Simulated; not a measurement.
Relaxed sheet of MgO (a trial structure of the honeycomb type):

```xyz
2
Lattice="3.2942 0.0000 0.0000 -1.6471 2.8529 0.0000 0.0000 0.0000 28.0000" Properties=species:S:1:pos:R:3 pbc="T T F"
Mg    0.0000    1.9019   14.0000
O     1.6471    0.9510   14.0000
```

All numbers below come from DFT PBE+D3(BJ), scalar-relativistic, plane waves, PAW. Cutoff 420 eV; k points 12×12×1 on the computed 2-atom cell (Γ-centred); Gaussian smearing, width 0.02 eV; no spin polarisation. The sheet is isolated along c (Coulomb cut-off).

Atoms relax at each strain; stress is positive in compression. Unstrained: gap 3.39 eV, thickness 0.000 Å.

(1) How does it respond to strain along x (y held) of -2, +2, +5 %?

## Answers

(1)
```
strain (%)  ΔE (meV/cell)  σxx (N/m)  σyy (N/m) gap
        -2            9.5       1.64       1.04  3.47 eV
        +2            9.1      -1.53      -0.90  3.31 eV
        +5           54.6      -3.60      -2.03  3.18 eV
```

Timing: 4 of the runs behind this (inputs of 2 atoms) took 45 s to 2.8 min of wall time each, on one thread of Intel Xeon at 2.5 GHz (Skylake/Cascade Lake). The hosts were shared with other jobs. The program was a development build.
